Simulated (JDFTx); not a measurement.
The system is CuO.

```
CELL_PARAMETERS angstrom
2.55255 0.00000 0.00000
0.00000 2.55255 0.00000
0.00000 0.00000 2.55255
ATOMIC_POSITIONS crystal
Cu 0.00000 0.00000 0.00000
O 0.50000 0.50000 0.50000
```

Measurements of this composition are mostly on another form, of space group No. 15.

| Item | Value |
| --- | --- |
| Program | JDFTx 1.7.0 (patched build) |
| Task | relaxation of cell and atoms |
| Functional | PBE |
| Potentials or basis | PseudoDojo-SR-PBE-0.5-standard with smoothed tails |
| Cutoff | 1252 eV |
| Density cutoff | 10014 eV |
| k mesh | 6 × 6 × 6 |
| Occupations | fermi-dirac, width 0.05 eV |
| Spin | no spin polarisation |

At the start: pressure 20.8 GPa; volume 8.32 Å³/atom.

How do energy, volume and symmetry change on relaxing?

Over 6 steps the energy falls by 48.6 meV/atom and the volume is 9.12 Å³/atom (+9.7 %); space group Pm-3m (No. 221, to 0.05 Å).

Step by step:
```csv
step,energy change (eV),largest force (eV/Å),pressure (GPa),volume (Å³)
1,0.0000,0.0000,20.81,16.63
2,-0.0207,0.0000,18.14,16.80
3,-0.0958,0.0000,2.12,18.05
4,-0.0971,0.0000,0.57,18.22
5,-0.0971,0.0000,0.06,18.25
6,-0.0971,0.0000,0.01,18.25
```

Final structure:
```
Cu O
1.0
     2.63276    0.00000    0.00000
     0.00000    2.63276    0.00000
     0.00000    0.00000    2.63276
Cu O
1 1
Direct
  0.00000 0.00000 0.00000
  0.50000 0.50000 0.50000
```

Caveat: the k mesh is coarse (spacing up to 0.41 Å⁻¹), so the values aren't converged; the plane waves are those of the starting cell, so after so large a change of volume the result is rough; an odd number of electrons without spin polarisation forces a metal; a magnetic or distorted state may lie lower; the run has no spin polarisation.

Timing: the PBE cell relaxation behind this (2 atoms in its input) needed 1.7 min of wall time on one thread of Arm Neoverse V1. Launch command: `jdftx -c 1 -i CuO.in -o CuO.out`. The host was shared, so the time is rough.
